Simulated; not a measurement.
**Band table of ScPt**

```yaml
crystal:
  lattice:
    - [3.30363, 0.00000, 0.00000]
    - [0.00000, 3.30363, 0.00000]
    - [0.00000, 0.00000, 3.30363]
  atoms:
    - { symbol: Sc, position: [0.50000, 0.50000, 0.50000] }
    - { symbol: Pt, position: [0.00000, 0.00000, 0.00000] }
```

The cell comes from a relaxation on PAW files under the same functional, begun from a database entry that needn't be the ground state.

Level of theory: DFT with PBE, non-relativistic, in the program; a Γ-centred 13×13×13 k mesh, Fermi–Dirac smearing of 0.05 eV, no spin polarisation. LAPW: all electrons, basis error target 0.5 meV/atom.

This run: no relativity.

Path points, in fractions of the reciprocal vectors: Γ (0.000, 0.000, 0.000), X (0.000, 0.500, 0.000), M (0.500, 0.500, 0.000), R (0.500, 0.500, 0.500). The distance column jumps between branches of the path. Levels in eV from the Fermi level; bands 21 to 30, counted from the lowest band of the run. The gap is zero, the pressure 12.36 GPa.

```
# k(1/Å) point b21 b22 b23 b24 b25 b26 b27 b28 b29 b30
0.000 Γ -6.75 -5.67 -5.67 -3.55 -3.55 -3.55 1.04 1.04 3.05 3.05
0.119 - -6.68 -5.65 -5.62 -3.56 -3.56 -3.53 0.99 1.05 2.92 2.92
0.238 - -6.48 -5.58 -5.49 -3.61 -3.61 -3.50 0.86 1.08 2.61 2.61
0.357 - -6.18 -5.48 -5.26 -3.67 -3.67 -3.45 0.65 1.10 2.22 2.22
0.475 - -5.81 -5.35 -4.94 -3.74 -3.74 -3.39 0.40 1.02 1.84 1.84
0.594 - -5.46 -5.21 -4.49 -3.82 -3.82 -3.33 0.14 0.75 1.51 1.51
0.713 - -5.20 -5.08 -3.94 -3.87 -3.87 -3.28 -0.09 0.26 1.26 1.26
0.832 - -5.03 -4.99 -3.91 -3.91 -3.39 -3.24 -0.30 -0.25 1.11 1.11
0.951 X -4.98 -4.95 -3.93 -3.93 -3.22 -3.13 -0.58 -0.30 1.06 1.06
1.070 - -4.98 -4.90 -4.12 -3.95 -3.29 -2.91 -0.62 -0.22 1.10 1.15
1.189 - -5.02 -4.69 -4.47 -4.01 -3.46 -2.48 -0.70 0.00 1.21 1.40
1.308 - -5.07 -4.82 -4.35 -4.10 -3.69 -1.96 -0.80 0.33 1.32 1.74
1.426 - -5.14 -5.13 -4.20 -3.93 -3.92 -1.39 -0.87 0.70 1.36 2.12
1.545 - -5.39 -5.21 -4.30 -4.15 -3.42 -0.88 -0.79 1.07 1.27 2.47
1.664 - -5.58 -5.27 -4.38 -4.32 -2.94 -0.81 -0.20 1.04 1.35 2.76
1.783 - -5.69 -5.31 -4.44 -4.42 -2.59 -0.63 0.29 0.70 1.51 2.95
1.902 M -5.73 -5.33 -4.46 -4.46 -2.47 -0.49 0.50 0.50 1.54 3.01
2.070 - -5.66 -5.30 -4.42 -4.38 -2.70 -0.86 0.44 0.63 1.48 2.85
2.238 - -5.46 -5.23 -4.33 -4.17 -3.24 -1.77 0.41 0.85 1.28 2.45
2.406 - -5.30 -5.10 -4.19 -3.89 -3.87 -2.81 0.50 0.98 1.04 2.02
2.574 - -5.39 -5.01 -4.47 -4.01 -3.63 -3.58 0.69 1.01 1.02 1.76
2.742 - -5.73 -5.22 -4.97 -3.84 -3.77 -3.49 0.74 1.03 1.50 1.84
2.911 - -6.23 -5.46 -5.35 -3.69 -3.67 -3.47 0.84 1.03 2.18 2.25
3.079 - -6.61 -5.61 -5.59 -3.58 -3.58 -3.52 0.98 1.04 2.78 2.80
3.247 Γ -6.75 -5.67 -5.67 -3.55 -3.55 -3.55 1.04 1.04 3.05 3.05
3.453 - -6.54 -5.57 -5.57 -3.60 -3.60 -3.51 1.00 1.00 2.56 2.91
3.659 - -5.99 -5.28 -5.28 -3.76 -3.76 -3.48 0.94 0.94 1.76 2.56
3.864 - -5.25 -4.86 -4.86 -4.00 -4.00 -3.59 0.96 0.96 1.53 2.14
4.070 - -4.82 -4.42 -4.42 -4.23 -4.23 -3.47 0.93 0.93 1.91 1.91
4.276 - -4.94 -4.58 -4.58 -3.80 -3.80 -2.73 0.47 0.47 2.22 2.22
4.482 - -5.02 -4.76 -4.76 -3.26 -3.26 -1.94 -0.20 -0.20 2.76 2.76
4.688 - -4.96 -4.87 -4.87 -2.73 -2.73 -1.42 -0.88 -0.88 3.20 3.20
4.894 R -4.90 -4.90 -4.90 -2.41 -2.41 -1.26 -1.26 -1.26 3.36 3.36
5.062 - -4.95 -4.88 -4.87 -2.73 -2.55 -1.24 -1.17 -0.92 3.20 3.30
5.230 - -5.05 -4.83 -4.77 -3.27 -2.92 -1.20 -1.00 -0.33 2.77 3.14
5.398 - -5.12 -4.73 -4.60 -3.78 -3.41 -1.13 -0.91 0.21 2.19 2.93
5.566 - -5.10 -4.58 -4.36 -4.21 -3.90 -1.06 -1.02 0.62 1.53 2.77
5.734 - -4.94 -4.54 -4.39 -4.37 -4.00 -1.50 -0.90 0.87 0.87 2.68
5.902 - -4.77 -4.70 -4.64 -4.18 -3.66 -2.11 -0.77 0.28 1.00 2.00
6.071 - -4.91 -4.91 -4.23 -4.00 -3.35 -2.75 -0.65 -0.15 1.05 1.33
6.239 X -4.98 -4.95 -3.93 -3.93 -3.22 -3.13 -0.58 -0.30 1.06 1.06
7.584 R -4.90 -4.90 -4.90 -2.41 -2.41 -1.26 -1.26 -1.26 3.36 3.36
7.702 - -4.93 -4.88 -4.88 -2.66 -2.42 -1.21 -1.21 -1.11 3.26 3.36
7.821 - -5.02 -4.84 -4.84 -3.16 -2.42 -1.08 -1.08 -0.87 2.98 3.35
7.940 - -5.16 -4.77 -4.77 -3.72 -2.43 -0.87 -0.87 -0.69 2.62 3.34
8.059 - -5.32 -4.69 -4.69 -4.25 -2.44 -0.60 -0.60 -0.58 2.27 3.33
8.178 - -5.48 -4.70 -4.60 -4.60 -2.45 -0.52 -0.27 -0.27 1.96 3.31
8.297 - -5.61 -5.04 -4.53 -4.53 -2.46 -0.50 0.08 0.08 1.73 3.30
8.416 - -5.70 -5.25 -4.48 -4.48 -2.46 -0.49 0.38 0.38 1.59 3.20
8.534 M -5.73 -5.33 -4.46 -4.46 -2.47 -0.49 0.50 0.50 1.54 3.01
```

The run behind this (2 atoms in its input) took 21 s of wall time on 2 threads of Arm Neoverse V1, with a peak memory of 0.49 GiB. Command: `dft run input.yaml --threads 2 --pin off --max-ram 5120MiB --backend cpu --events-out ev --progress --plain --runs-dir out`. The host was shared, so the time is rough. The program was a development build.
